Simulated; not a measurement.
An input:

```yaml
crystal:
  lattice:
    - [-2.9843695156, 2.5721509161, 1.3294851015]
    - [2.5721509161, -2.9843695156, 1.3294851015]
    - [2.2647150735, 2.2647150735, -2.0844642215]
  atoms:
    - { symbol: Os, position: [0.9795764722, 0.0204235278, 1.0] }
    - { symbol: Os, position: [0.7704235278, 0.2295764722, 0.5] }
hamiltonian:
  xc: rpbe
  pseudopotentials:
    kind: paw
    paw:
      Os: "pseudopotentials/Os.paw"
basis:
  ecutwfc: 420
  fft_grid_basis: typed
kpoints:
  mp_grid: { grid: [18, 18, 13], shift: [0, 0, 0] }
magnetization:
  spin_polarized: false
scf:
  occupations: { method: fermi_dirac, width: 0.1 }
  lower_state_search: "off"
output:
  stress: true
  write_density: true
  write_potential: true
  elf: true
  volumetric_format: npy
```

and its output:

```
Warning: 4 symmetry operations that the atoms keep within the bar at which the run's group was sought (crystal.symmetry.tolerance 1.0e-5, or twice it) were not taken beside the 4 unitary ones that the detection took (of a slab, those that keep its plane). If the more symmetric cell is meant, write the vectors of crystal.lattice to more decimals, or, with the positions in fractional coordinates, give it by lengths and angles (which lays the cell in the standard orientation, to which the deck's other Cartesian keys then refer), with the lengths that are meant to be equal typed equal, the angles likewise, and each angle that the symmetry fixes typed at its exact value (of a frozen-density pass: in the run whose state it reads). The detection then takes those 4 too, where the atoms keep them as a group. The lattice (crystal.lattice as typed, or as saved on a frozen-density pass laid at its state's geometry) misses each of them by more than the tolerance, the farthest off changing a squared length by the fraction 9.0e-5. The run does not impose them: its cell is that one, or, where this deck is also told that its lattice was moved onto its group, that cell laid onto the operations that were taken. If the cell is strained on purpose, what lies past the tolerance is rightly left out.
Engine: dft, x86_64-unknown-linux-gnu
Pseudopotentials: kind: paw
Pseudopotential: Os, paw, valence charge 16, recommended cutoff 420 eV (normal) 
Functional definition: RPBE
  parameter kappa = 0.804
  parameter beta = 0.06672455060314922
  exchange = rpbe_x(kappa = kappa, mu = beta*pi^2/3)
  correlation = pbe_c(beta = beta)
Crystal: 2 atoms, lattice volume = 28.686 Å³
Basis set: ecut = 420 eV, 569 PW (Γ)
Bands: 20, of which v1, the nominal top of the filled ones, is band 16 counted from 1 (15 counted from 0)
Symmetry: 4 space group operations
Space group: C2/c (ITA 15), of the structure as read, at distance tolerance 3.1e-5 Å
k-points: 1117 of 4212
Non-local potential: Os, projectors of the file, l = 0: 3, l = 1: 2, l = 2: 2, l = 3: 1
PAW form: soft (Blöchl's): semilocal exchange-correlation on the pseudo side does not see the compensation charge
PAW frozen core: Os, regenerated for the run's functional, and the local potential with it (the file was generated under x = pbe(κ = 0.804, μ = 0.2195149727645171), c = pbe(β = 0.06672455060314922))
PAW one-centre angular grid: Os, 590 points (default); XC on 64 Gauss nodes
Initial density: superposition of atomic densities (neutral atoms: chi_scale 0, normalization atom), corrected by the library's trained network
Initial wavefunctions: pseudopotential atomic-orbital guess
Functional: x = rpbe, c = pbe(β = 0.06672455060314922)
SCF iter   1: F=—  HF=-22794.482382 eV  |F-HF|=—  |Δ(HF+E_count)|=         —  Δρ=1.12e-2  dr2=1.20e-2  ethr=1.77e-3  ⟨swp⟩=4.7  Hψ=89460  notcnv=0
SCF iter   2: F=—  HF=-22794.484791 eV  |F-HF|=—  |Δ(HF+E_count)|=   2.41e-3  Δρ=6.51e-3  dr2=4.20e-3  ethr=3.76e-5  ⟨swp⟩=2.0  Hψ=35040  notcnv=0
SCF iter   3: F=—  HF=-22794.486221 eV  |F-HF|=—  |Δ(HF+E_count)|=   1.43e-3  Δρ=6.47e-4  dr2=2.99e-4  ethr=1.31e-5  ⟨swp⟩=2.0  Hψ=31130  notcnv=0
SCF iter   4: F=—  HF=-22794.486142 eV  |F-HF|=—  |Δ(HF+E_count)|=   7.87e-5  Δρ=2.76e-4  dr2=2.30e-5  ethr=9.35e-7  ⟨swp⟩=2.0  Hψ=31461  notcnv=0
SCF iter   5: F=—  HF=-22794.486138 eV  |F-HF|=—  |Δ(HF+E_count)|=   4.11e-6  Δρ=7.74e-5  dr2=5.08e-7  ethr=7.19e-8  ⟨swp⟩=2.0  Hψ=31404  notcnv=0
SCF iter   6: F=-22794.486138 eV  HF=-22794.486138 eV  |F-HF|=9.50e-9  |Δ(HF+E_count)|=   5.34e-7  Δρ=1.54e-5  dr2=5.03e-8  ethr=3.13e-10  ⟨swp⟩=9.1  Hψ=152471  notcnv=0
SCF 1 converged in 6 iterations: F = -22794.486138 eV  dr2 = 5.03e-8
SCF converged after 6 iterations
Free energy (F): -22794.486138 eV
Harris-Foulkes:  -22794.486138 eV  (|F-HF|=9.50e-9)
Internal energy: -22794.449483 eV  (E = F + TS)
E sigma→0 (E₀):  -22794.467811 eV
Entropy (-TS):   -0.036656 eV (-18.328 meV/atom)
Fermi energy:    25.293006 eV
--- Per-component energies (eV) ---
  E_band       = -152.809897
  E_kinetic    = 1129.413237
  E_local      = -1775.005917  (includes V_loc(G=0)·N_el)
  E_nonlocal   = -3.782222
  E_hartree    = 742.566079
  E_xc         = -535.483913
  E_vxc        = -570.094513  (∫ρ·V_xc dr)
  E_paw        = -18050.514343  (= ΣΔE_a)
  E_vpaw       = -418.470946  (= ΣTr[D̂ρ^β])
  E_aug_tail   = -0.000130  (compensation charges beyond the density's cutoff)
  E_ewald      = -4301.594760
  E_core_change = -0.047515  (= ΣΔE_core)
  E_smearing   = -0.036656  (= −TS)
  E_closure    = 0.000000  (closes the sum)
  Σ components = -22794.486138   (vs F -22794.486138, Δ=0.00e0)
--- Stress (GPa, compression-positive) ---
       36.138845      -0.258396       0.940681
       -0.258396      36.138845       0.940681
        0.940680       0.940680      30.060368
  P = ⅓ Tr σ = 34.1127 GPa (341.127 kbar)
--- Band table (eV; the first three rows and the last of 1117) ---
  k-point 0: bands = ["-61.2618", "-61.0490", "-21.3647", "-20.6487", "-20.5436", "-20.1174", "-20.0609", "-20.0547", "14.6380", "17.5165", "18.6670", "21.4419", "21.7892", "23.3377", "24.0207", "25.2802", "25.5064", "27.3489", "28.4603", "28.6078"]
  k-point 1: bands = ["-61.2565", "-61.0499", "-21.3465", "-20.6845", "-20.5342", "-20.1203", "-20.1050", "-20.0638", "14.8351", "17.7342", "18.6710", "21.4667", "21.7800", "23.2540", "24.0081", "24.5428", "26.1834", "27.2736", "27.3165", "30.0542"]
  k-point 2: bands = ["-61.2414", "-61.0528", "-21.2949", "-20.7795", "-20.5072", "-20.2252", "-20.1293", "-20.0942", "15.3989", "18.3040", "18.7193", "21.4376", "21.7887", "23.0104", "23.7132", "24.0154", "26.4519", "26.8457", "27.2677", "31.6969"]
  k-point 1116: bands = ["-61.1252", "-61.1100", "-21.4321", "-21.4226", "-20.3085", "-20.2420", "-20.2010", "-20.1923", "17.6931", "17.7312", "21.0263", "21.6439", "22.5676", "22.6026", "24.6873", "25.0393", "25.9257", "26.4142", "27.6565", "27.7548"]
```

Timing: the RPBE equation of state behind this (2 atoms in its input) took 9 s on 2 threads (processor not recorded). The program was a development build.
